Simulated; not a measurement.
**Charge transition levels of Sb started on a F site in rocksalt NaF**

Supercell of 64 atoms (a = 9.260 Å, b = 9.260 Å, c = 9.260 Å, α = 90.00°, β = 90.00°, γ = 90.00°), the single k point (¼, ¼, ¼) without its symmetry partners, the program with PAW and plane waves, without spin–orbit coupling. Each charge state was relaxed with PBEsol; other functionals are single points on PBEsol atoms; where several starts ran, each row takes the lowest. The valence top and gap of the host come from its small cell on a dense mesh, with the band extrema sought between the mesh points, lined up by the mean potential. Energies hold the monopole and alignment terms (assumed dielectric constant 5.1) and put the Fermi level at the host's valence top.

PBEsol (host gap 6.20 eV):

```csv
charge,energy less that of q = 0 (eV),moment (μB),nearest atoms to the placed atom or the middle of the vacant sites (Å)
0,0.000,2.0,"Na 2.63, Na 2.63, Na 2.63, Na 2.64, Na 2.64, Na 2.64"
−1,5.240,1.0,"Na 2.61, Na 2.61, Na 2.61, Na 2.61, Na 2.62, Na 2.62"
−2,11.786,0 (no spin),"Na 2.59, Na 2.59, Na 2.59, Na 2.59, Na 2.60, Na 2.60"
```

**Question.** Where do the PBEsol transition levels lie? A level (q/q′) is [E(q′) − E(q)]/(q − q′).

**Answer.** Among the charges computed, from the valence top: (0/−1) at 5.24 eV; (−1/−2) at 6.55 eV, above the gap.

**Question.** With a host gap of 8.50 eV, estimate where HSE06 puts the levels of the charges 0, −1, −2.

**Answer.** Among the charges computed, from the valence top: (0/−1) at 6.90 eV; (−1/−2) at 8.34 eV.

HSE06 (host gap 8.50 eV):

```csv
charge,energy less that of q = 0 (eV),moment (μB),nearest atoms to the placed atom or the middle of the vacant sites (Å)
0,0.000,2.0,"Na 2.63, Na 2.63, Na 2.63, Na 2.64, Na 2.64, Na 2.64"
−1,6.896,1.0,"Na 2.61, Na 2.61, Na 2.61, Na 2.61, Na 2.62, Na 2.62"
−2,15.237,0 (no spin),"Na 2.59, Na 2.59, Na 2.59, Na 2.59, Na 2.60, Na 2.60"
```

**Question.** By HSE06 the formation energies against the elements at the valence top are 11.29 eV (q = 0), 18.18 eV (q = −1), 26.53 eV (q = −2). Which of these states is stable with the Fermi level 6.38 eV above the valence top?

**Answer.** E(q) + q·E_F gives 11.29 eV (q = 0), 11.80 eV (q = −1), 13.77 eV (q = −2), so q = 0 (charges beyond the list could lie lower).

A level within a few tenths of an eV of an edge may be shallow, or near the edge only because that functional's gap is too small. A cell of this size at one k point can't place a shallow carrier.

Semilocal functionals tend to spread a hole or an electron that a hybrid traps, and a hybrid on PBEsol atoms lacks the distortion that traps it.

The alignment term reaches 0.37 eV here, and the levels are uncertain by a good part of that.

A level outside the gap means that one of its two charge states isn't stable for a Fermi level in the gap, in this cell.

Antimony on the fluoride site is a poor electron acceptor: with both functionals the (0/−1) level lies high in the gap, so the neutral cell is the lowest of the computed charges over most of the Fermi-level range. Neutral here means formally Sb⁻ in place of F⁻, with a 5p⁴ shell whose moment of 2.0 μB fits a Hund's-rule triplet. The next electron gives 5p⁵ and 1.0 μB. It enters a diffuse shell on an ion that is already negative, at a site whose Madelung potential suits a monovalent anion, and the repulsion drives the level up. Whether Sb³⁻, the usual closed-shell antimonide ion, can form here remains open, since HSE06 puts (−1/−2) too close to the conduction edge to decide.

The Na neighbours move inward slightly with each added electron, from 2.63 to 2.59 Å at the shortest, which suggests that the stronger attraction of Na⁺ outweighs the growth of the anion. The energies don't show whether antimony prefers the fluoride site to a sodium or interstitial one.

Wall times: PBEsol single point (6 runs), 0.2 to 20 s each on 7 to 8 threads, plus one NVIDIA GB300 GPU for 2 of the runs; PBEsol relaxation (3 runs, 64 atoms), 8 to 21 s each on one NVIDIA GB200 or H100 GPU, with 2 to 8 threads; HSE06 single point (9 runs), 4.3 s to 4 min each on 2 to 8 threads, plus one NVIDIA GB200 or GB300 or H100 GPU for 5 of the runs. They ran on 2 to 8 threads of AMD EPYC 7R13 or Arm Neoverse V2 (where recorded), plus one NVIDIA GB200 or GB300 or H100 GPU for 10 of the runs. Each time covers all that its run computed. Some machines were shared, and the program was a development build.
